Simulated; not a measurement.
A single-point calculation of an ordered 8-atom cell of AlGa3N4 on the zincblende lattice (Amm2) with the program, at the level PBE+SOC. Cell and atoms come from a relaxation with r2SCAN.

Input (YAML):
```yaml
crystal:
  lattice:
    - [3.1586992482, 0.0, 0.0]
    - [0.0, 3.1587463509, 4.463497518]
    - [0.0, -3.1587463509, 4.463497518]
  atoms:
    - { symbol: Al, position: [0.0, 0.0003437229, 0.0003437229] }
    - { symbol: Ga, position: [0.5, 0.0004588545, 0.4996045584] }
    - { symbol: Ga, position: [0.5, 0.4996045584, 0.0004588545] }
    - { symbol: Ga, position: [0.0, 0.4996543418, 0.4996543418] }
    - { symbol: "N", position: [0.5, 0.1197159701, 0.1197159701] }
    - { symbol: "N", position: [0.0, 0.1224425998, 0.6328881141] }
    - { symbol: "N", position: [0.0, 0.6328881141, 0.1224425998] }
    - { symbol: "N", position: [0.5, 0.6248918383, 0.6248918383] }
kpoints:
  mp_grid: { grid: [8, 6, 6] }
  band_path:
    path:
      - [0.0, 0.0, 0.0]
      - [0.0, 0.5, 0.5]
      - [0.0, 0.6247957936, 0.3752042064]
      - [0.0, 0.3752042064, -0.3752042064]
      - [0.5, 0.0, 0.0]
      - [0.5, 0.3752042064, -0.3752042064]
      - [0.5, 0.6247957936, 0.3752042064]
      - [0.5, 0.5, 0.5]
      - [0.0, 0.5, 0.0]
    npoints: 1
hamiltonian:
  xc: pbe
scf:
  occupations: { method: fixed }
  n_extra_bands: 12
magnetization:
  noncollinear: true
  spin_orbit: true
output:
  forces: true
  stress: true
  eigenvalues: true
  write_density: true
  write_potential: true
  elf: true
  volumetric_format: npy
```

It took 11 s on 1 × NVIDIA H100 80GB HBM3 with 2 threads of AMD EPYC 7R13 Processor (Zen 3), on a shared host, load about 1.2 per core; peak host memory 1.4 GiB.

The log, with set-up remarks and timings taken out:
```
Functional definition: PBE
Crystal: 8 atoms, lattice volume = 89.069 Å³
Basis set: ecut = 420 eV, 1723 PW (Γ)
Bands: 74, of which v1, the nominal top of the filled ones, is band 62 counted from 1 (61 counted from 0)
Symmetry: 4 space group operations + 4 with time reversal
Magnetic group: BNS 38.188 (UNI 286)
k-points: 65 of 288 (time reversal used)
preconditioner: auto → Resta (q_TF=auto, 2.568 Å⁻¹)  ε∞=4.7  [insulator: Δε(μ)=3.150 eV  ℏωp=31.0 eV]
Magnetization: |M| = 0.0000 μB,  M = (+0.0000, +0.0000, +0.0000) μB
Free energy (F): -13428.100323 eV
Fermi energy:    9.159478 eV
--- Per-component energies (eV) ---
  E_band       = -9.569281
  E_kinetic    = 901.585644
  E_local      = -6592.249843
  E_nonlocal   = 1478.842680
  E_hartree    = 3024.093301
  E_xc         = -488.593664
  E_vxc        = -510.854459
  E_paw        = -6956.599645
  E_vpaw       = -1335.079325
  E_ewald      = -4795.178991
--- Forces (eV/Å), atoms counted from 1 ---
  atom   1  Al      0.00000      0.00000      0.00660
  atom   2  Ga      0.00000      0.01042    -0.00037
  atom   3  Ga      0.00000    -0.01042    -0.00037
  atom   4  Ga      0.00000      0.00000    -0.00704
  atom   5  N       0.00000      0.00000    -0.08734
  atom   6  N       0.00000    -0.06388      0.04455
  atom   7  N       0.00000      0.06388      0.04455
  atom   8  N       0.00000      0.00000    -0.00063
--- Stress (GPa, compression-positive) ---
        5.827788       0.000000       0.000000
        0.000000       5.815312       0.000000
        0.000000       0.000000       5.813117
  P = ⅓ Tr σ = 5.8187 GPa (58.187 kbar)
```

bands.tsv, columns around the gap (it counts bands from 0):
```tsv
# k_distance	band_52	band_53	band_54	band_55	band_56	band_57	band_58	band_59	band_60	band_61	band_62	band_63	band_64	band_65	band_66	band_67	band_68	band_69
# fermi_ev = 9.159478
# [0, 0, 0] at k_distance = 0.000000
# [0, 0.5, 0.5] at k_distance = 0.703841
# [0, 0.6247957936, 0.3752042064] at k_distance = 0.952077
# [0, 0.3752042064, -0.3752042064] at k_distance = 1.814338
# [0.5, 0, 0] at k_distance = 3.057805
# [0.5, 0.3752042064, -0.3752042064] at k_distance = 3.804138
# [0.5, 0.6247957936, 0.3752042064] at k_distance = 4.666399
# [0.5, 0.5, 0.5] at k_distance = 4.914635
# [0, 0.5, 0] at k_distance = 6.080970
# levels_relative_to = fermi_ev
0.000	-0.878	-0.878	-0.808	-0.808	-0.061	-0.061	-0.043	-0.043	0.000	0.000	2.235	2.235	3.372	3.372	4.911	4.911	5.452	5.452
0.704	-1.562	-1.562	-1.296	-1.296	-1.292	-1.292	-0.979	-0.979	-0.899	-0.899	4.832	4.832	4.924	4.924	6.770	6.770	7.020	7.020
0.952	-1.521	-1.494	-1.415	-1.408	-1.343	-1.311	-1.227	-1.226	-0.487	-0.479	5.125	5.140	5.222	5.238	5.699	5.722	6.269	6.283
1.814	-1.521	-1.494	-1.415	-1.408	-1.343	-1.311	-1.227	-1.226	-0.487	-0.479	5.125	5.140	5.222	5.238	5.699	5.722	6.269	6.283
3.058	-3.472	-3.472	-3.140	-3.140	-3.118	-3.118	-1.069	-1.069	-0.890	-0.890	6.118	6.118	6.135	6.135	6.807	6.807	7.060	7.060
3.804	-2.570	-2.562	-1.668	-1.659	-1.573	-1.543	-1.124	-1.121	-1.047	-1.029	3.796	3.799	3.818	3.824	5.597	5.602	5.986	5.991
4.666	-2.570	-2.562	-1.668	-1.659	-1.573	-1.543	-1.124	-1.121	-1.047	-1.029	3.796	3.799	3.818	3.824	5.597	5.602	5.986	5.991
4.915	-2.532	-2.532	-1.040	-1.040	-0.964	-0.964	-0.858	-0.858	-0.813	-0.813	3.289	3.289	3.324	3.324	4.909	4.909	5.356	5.356
6.081	-1.753	-1.753	-0.727	-0.727	-0.664	-0.664	-0.346	-0.346	-0.328	-0.328	4.421	4.421	4.636	4.636	5.557	5.557	5.586	5.586
```
In order the rows are Γ, Y, C₀, Σ₀, Z, A₀, E₀, T, S.

Planar averages along the third cell vector, from rho_z.tsv and v_z.tsv (valence density with its augmentation; electrostatic potential energy of an electron, of which only differences have a meaning):
```
z (Å)  ρ (e/Å³)  v_es (eV)
 0.00     1.283       2.98
 0.27     1.054       0.08
 0.41     0.896      -1.12
 0.68     0.750      -0.64
 0.96     0.575       4.05
 1.09     0.460       6.84
 1.37     0.268      10.74
 1.64     0.181      10.90
 1.91     0.188       8.46
 2.05     0.241       6.85
 2.32     0.664       4.38
 2.60     1.862       3.02
 2.73     2.212       2.29
 3.01     1.503      -0.20
 3.28     0.900      -1.59
 3.42     0.797      -0.83
 3.69     0.617       3.63
 3.96     0.389       8.78
 4.24     0.230      11.21
 4.37     0.189      10.96
 4.65     0.165       8.64
 4.92     0.251       5.84
 5.06     0.406       4.94
 5.33     1.054       3.85
```

PBE+SOC gives a direct gap of 2.24 eV at Γ. The gap is the least over the mesh and the extra points. With the atoms held, the mean pressure is +5.82 GPa (compression positive). The largest force is 0.09 eV/Å.

Simulation only: non-magnetic, and no claim that this is the phase found in nature.
